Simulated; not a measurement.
# SiGe: how the settings move a single-point run

Aim: see which settings change the result for SiGe, by how much, and at what cost. The cell is built on a prototype (wurtzite) and needn't be the phase found in nature.

Program: an electronic-structure code. Level of theory: reference: DFT, HSE06, plane waves, PAW. These are calculated values, not measurements.

**1. The structure to begin with**

Symmetry: P6_3mc, No. 186, hexagonal system. Conventional cell: a = 3.906 Å, b = 3.906 Å, c = 6.448 Å, α = 90.00°, β = 90.00°, γ = 120.00°. Ge (site symmetry 3m) has 4 Si at 2.40 to 2.41 Å as nearest neighbours. Si (site symmetry 3m) is surrounded by 4 Ge at 2.40 to 2.41 Å.

Coordinates:

```cif
data_structure
_symmetry_space_group_name_H-M 'P6_3mc'
_symmetry_Int_Tables_number 186
_cell_length_a 3.9064
_cell_length_b 3.9064
_cell_length_c 6.4478
_cell_angle_alpha 90.000
_cell_angle_beta 90.000
_cell_angle_gamma 120.000
_cell_volume 85.21
loop_
_atom_site_label
_atom_site_type_symbol
_atom_site_symmetry_multiplicity
_atom_site_Wyckoff_symbol
_atom_site_fract_x
_atom_site_fract_y
_atom_site_fract_z
_atom_site_occupancy
Ge1 Ge 2 b 0.33333 0.66667 0.00040 1
Si1 Si 2 b 0.33333 0.66667 0.37460 1
```

**2. Baseline**

File input.yaml:

```yaml
crystal:
  lattice:
    - [3.9064373059, 0.0, 0.0]
    - [-1.953218653, 3.3830739452, 0.0]
    - [0.0, 0.0, 6.4478110316]
  atoms:
    - { symbol: Ge, position: [0.3333333333, 0.6666666667, 0.0003974037] }
    - { symbol: Ge, position: [0.6666666667, 0.3333333333, 0.5003974037] }
    - { symbol: Si, position: [0.3333333333, 0.6666666667, 0.3746025963] }
    - { symbol: Si, position: [0.6666666667, 0.3333333333, 0.8746025963] }
kpoints:
  mp_grid: { grid: [6, 6, 2] }
hamiltonian:
  xc: hse06
scf:
  occupations: { method: fixed }
  n_extra_bands: 5
output:
  forces: true
  stress: true
  eigenvalues: true
```

On the command line:

```console
$ dft run input.yaml --threads 4 --pin off --max-ram 3686MiB --backend cpu --events-out ev --progress --plain --runs-dir out
```

**3. Changed: mp_grid.grid [6, 6, 4], xc pbesol, accuracy low**

Changes to input.yaml since step 2:

```diff
@@ -11,5 +11,5 @@
 kpoints:
-  mp_grid: { grid: [6, 6, 2] }
+  mp_grid: { grid: [6, 6, 4] }
 hamiltonian:
-  xc: hse06
+  xc: pbesol
 scf:
@@ -21 +21,2 @@
   eigenvalues: true
+accuracy: low
```

**4. Variant: exchange pbe, correlation pbe, coeff 0.4, omega 0.1**

Changes to input.yaml since step 2:

```diff
@@ -13,3 +13,3 @@
 hamiltonian:
-  xc: hse06
+  xc: { exchange: pbe, correlation: pbe, exx: { coeff: 0.4, omega: 0.1 } }
 scf:
```

**5. Variant: exchange pbe, correlation pbe, coeff 0.3, omega 0.1**

Changes to input.yaml since step 2:

```diff
@@ -13,3 +13,3 @@
 hamiltonian:
-  xc: hse06
+  xc: { exchange: pbe, correlation: pbe, exx: { coeff: 0.3, omega: 0.1 } }
 scf:
```

**6. Variant: occupations.method gaussian, occupations.width 0.05**

Changes to input.yaml since step 2:

```diff
@@ -15,3 +15,3 @@
 scf:
-  occupations: { method: fixed }
+  occupations: { method: gaussian, width: 0.05 }
   n_extra_bands: 5
```

What does the calculation give? Wanted: for each run, ending; energy change; pressure; gap; force.

As calculated:

```
                                                   run     ending       energy change  pressure (GPa)  gap (eV)  force (eV/Å)  cycles   time
                                             reference  converged                   0             0.3      0.97          0.02      16   34 s
    1: mp_grid.grid [6, 6, 4], xc pbesol, accuracy low  converged      not comparable            -0.3      0.35          0.01       7  2.2 s
2: exchange pbe, correlation pbe, coeff 0.4, omega 0.1  converged      not comparable            -1.2      1.76          0.03      18   38 s
3: exchange pbe, correlation pbe, coeff 0.3, omega 0.1  converged      not comparable            -0.4      1.41          0.02      17   37 s
4: occupations.method gaussian, occupations.width 0.05  converged  0.0 meV/atom (σ→0)             0.3      0.97          0.02       -   33 s
```

Residual by cycle in the longest SCF loop of each run; runs are numbered as in the table. The quantity is the density residual dr2, in eV.

```
cycle  reference    run 1    run 2    run 3    run 4
    1      0.027  0.00615   0.0596   0.0371   0.0269
    2    0.00363  0.00215   0.0132  0.00647  0.00364
    3    0.00133   1.2e-4  0.00462   0.0023  0.00133
    4     2.3e-4   2.7e-5   8.5e-4   3.7e-4   2.3e-4
    5     2.4e-5   2.6e-6   1.5e-4   4.5e-5   2.3e-5
    6     8.0e-6   1.1e-7   2.7e-5   5.0e-6   8.2e-6
    7     4.2e-7   1.2e-8   6.6e-6        -   4.0e-7
```

**Reading.** «occupations.method gaussian, occupations.width 0.05» leaves the energy as it was. Of the variants the dearest is «exchange pbe, correlation pbe, coeff 0.4, omega 0.1» (38 s), the cheapest «mp_grid.grid [6, 6, 4], xc pbesol, accuracy low» (2.2 s), on a shared host.

Run times: 5 timed runs behind this (inputs of 4 atoms) needed 2.2 to 38 s of wall time each (median 34 s), on 4 threads of Arm Neoverse N1. Of these: HSE06 single point, 34 s. The machines were shared, so the times are rough. The program was a development build.
